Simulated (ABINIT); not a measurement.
ReS2:

```
CELL_PARAMETERS angstrom
4.11344 0.00000 0.00000
0.00000 4.11344 0.00000
0.00000 0.00000 2.94188
ATOMIC_POSITIONS crystal
Re 0.00000 0.00000 0.00000
S 0.50000 0.00000 0.50000
S 0.00000 0.50000 0.50000
```

The cell was built by a generator and needn't be a form met in nature.

Base run:

* Program: ABINIT 10.8.3 (patched build)
* Functional: LDA
* Potentials or basis: JTH PAW PBE v2.0
* Cutoff: 599 eV
* k mesh: 7 × 7 × 9
* Occupations: fermi-dirac, width 0.05 eV
* Spin: no spin polarisation
* Hubbard terms: Re d U = 2 eV

Its results: band gap on the k mesh none (metal or under the smearing width); pressure -7.5 GPa.

The run is repeated on the same cell with these changes: hubbard terms from Re d U = 2 eV to Re d U = 4 eV. What comes out?

Band gap on the k mesh none (metal or under the smearing width); pressure -6.9 GPa.

Caveats: the PAW data sets were made with another functional, which shifts forces and pressure a little; U without spin polarisation on a metal has little footing.

Two timed runs behind this (inputs of 3 atoms) needed 6 min of wall time each, on one thread of Arm Neoverse V2. Launch command: `abinit run.abi > log 2>&1`. The hosts were shared with other jobs, which can slow a run.
